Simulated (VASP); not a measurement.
Set up this calculation in VASP 6.6.1, as the native input.

* Task: single point
* Functional: PBE
* Potentials or basis: VASP PAW PBE potentials, release 64 (Mg, Ge_d)
* Cutoff: 520 eV
* k mesh: 18 × 18 × 18
* Occupations: gaussian, width 0.1 eV
* Spin: no spin polarisation
* Dipole correction: no
* Further INCAR settings: ALGO = Fast; EDIFF = 1e-06; NBANDS = 15

The structure of MgGe lies in POSCAR:

```
MgGe
1.0
    0.0000000000      2.8002949368      2.8002949368
    2.8002949368      0.0000000000      2.8002949368
    2.8002949368      2.8002949368      0.0000000000
Mg Ge
1 1
Direct
    0.0000000000      0.0000000000      0.0000000000
    0.5000000000      0.5000000000      0.5000000000
```

The cell was built by a generator and needn't be a form met in nature.

The cell isn't the ideal one: random cell by space group and Wyckoff sites (Fm-3m, No. 225).

These files were run (other wordings do the same):

INCAR

```
PREC = Accurate
ENCUT = 520
EDIFF = 1E-6
ISMEAR = 0
SIGMA = 0.1
LREAL = False
LASPH = True
NELM = 60
ALGO = Fast
ISIF = 2
LWAVE = False
LCHARG = True
GGA = PE
LELF = True
LVHAR = True
NBANDS = 15
```

KPOINTS

```
Automatic mesh
0
Gamma
  18 18 18
```

Potentials or basis: VASP PAW PBE potentials, release 64 (Mg, Ge_d).

Command:

```console
$ cat potpaw_PBE.64/Mg/POTCAR potpaw_PBE.64/Ge_d/POTCAR > POTCAR
$ mpirun -np 1 vasp_std > vasp.out
```

It gave:

```json
{
 "Pressure": "-0.1 GPa",
 "Band gap on the k mesh": "none (metal or under the smearing width)"
}
```

Wall time 61 s on 1 thread of Intel(R) Xeon(R) 6975P-C (Granite Rapids), with other jobs on the host, peak memory 0.27 GiB.
